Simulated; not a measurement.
Structure optimisation: cadmium, omega (AlB2-type)

Method: DFT, BLYP, plane waves (420 eV) with PAW, scalar-relativistic. The PAW files were generated under PBE, with cores re-solved for the functional.

k-point mesh 7×7×10, Fermi-Dirac smearing 0.1 eV, no spin polarisation. Cell and atoms relax.

Starting structure:

```xyz
3
Lattice="4.9594 0.0000 0.0000 -2.4797 4.2950 0.0000 0.0000 0.0000 3.0401" Properties=species:S:1:pos:R:3 pbc="T T T"
Cd    0.0000    0.0000    0.0000
Cd    0.0000    2.8633    1.5201
Cd    2.4797    1.4317    1.5201
```

Problem. What cell does the relaxation end in?

Solution. P6/mmm with a = 5.546 Å, c = 3.208 Å (c/a = 0.578); 28.49 Å³ per atom against 21.59 at the start (32.0 %).

Problem. How much energy does the relaxation gain?

Solution. 143.2 meV per atom.

Timing: the BLYP relaxation behind this (3 atoms in its input) took 29 s on 2 threads of Intel Xeon Platinum 8259CL (Skylake/Cascade Lake). The host was shared, and the program was a development build.
